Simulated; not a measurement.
Level of theory: DFT, PBEsol, scalar-relativistic, no spin polarisation; plane waves to 420 eV with PAW datasets, Γ-centred 12×12×12 mesh, 0.05 eV Gaussian smearing. The datasets are the program's generated set soft_2.

The calculation on XSi2, where X is one element, gave:

```yaml
Space_group: I4/mmm (No. 139)
Conventional_cell: a = 3.411 Å, b = 3.411 Å, c = 10.230 Å, α = 90.00°, β = 90.00°, γ = 90.00°
Volume: 19.84 Å³/atom
Band_gap: zero (metallic)
Density_of_states_at_the_Fermi_level: 0.77 states/(eV·atom)
f_electrons_orthogonalised_atomic_orbitals: X 0.56
Formation_energy_from_the_elements_0_K_uncorrected: -0.36 eV/atom
Bulk_modulus_Birch–Murnaghan: 104 GPa
```

Sites: X on 2a, Si on 4e.

Problem. Which element is X?
A. Pa
B. Ra
C. Ac
D. Th

Solution. D. X is Th, so the compound is ThSi2.

The start was a prototype's sites filled with these elements. The Crystallography Open Database lists the compound in space group P6/mmm, so this is a trial structure.

No spin–orbit coupling, a notable omission for heavy elements.

Wall time of the runs with 3 atoms in the input, where recorded: PBEsol single point, 10 s; PBEsol fixed-volume relaxation (4 runs), 11 to 14 s each. They ran on 4 threads (processor not recorded). Each time covers all that its run computed. The program was a development build.
